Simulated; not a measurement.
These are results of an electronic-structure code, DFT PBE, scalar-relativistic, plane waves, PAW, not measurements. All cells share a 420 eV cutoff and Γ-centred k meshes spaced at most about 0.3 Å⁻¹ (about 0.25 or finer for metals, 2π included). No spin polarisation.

All energies are static (0 K, no zero-point motion).

**Question.** Order these relaxed structures of Ag3SnSe by energy, lowest first, with the energy over the lowest of them.
A. Space group Pm-3m (No. 221), cubic, a = 5.077 Å. Ag is surrounded by 2 Se at 2.54 Å, 4 Sn at 3.59 Å and 8 Ag at 3.59 Å; around Sn lie 12 Ag at 3.59 Å; around Se lie 6 Ag at 2.54 Å.
B. Space group P4mm (No. 99), tetragonal, a = 4.052 Å, c = 6.997 Å. Ag on a site of symmetry 2mm has 6 Ag at 2.86–3.00 Å, 2 Sn at 2.87 Å and 2 Se at 2.97 Å; around Ag on a site of symmetry 4mm lie 1 Sn at 2.75 Å, 4 Se at 2.87 Å and 4 Ag at 3.00 Å; Sn is surrounded by 5 Ag at 2.75–2.87 Å; Se is surrounded by 8 Ag at 2.87–2.97 Å.

**Answer.** B (0 meV/atom), A (299 meV/atom). Forms: B P4mm; A antiperovskite type, Pm-3m. Counting Ag or Sn atoms around Se (for each partner element, those within 1.25 times its shortest distance or 1.15 times the sum of covalent radii, where it is the nearest in units of that sum or under 1.3): B has Se 8; A has Se 6. Both come from invented guesses. Even the lowest of the cells shown lies +0.08 eV/atom against the elements.

A magnetic state wasn't ruled out in cells without spin, among them P4mm, Pm-3m. Cells relaxed within their symmetry can be saddle points. Some structure types and database cells were kept out of the candidates from the start, so a known form may be missing.
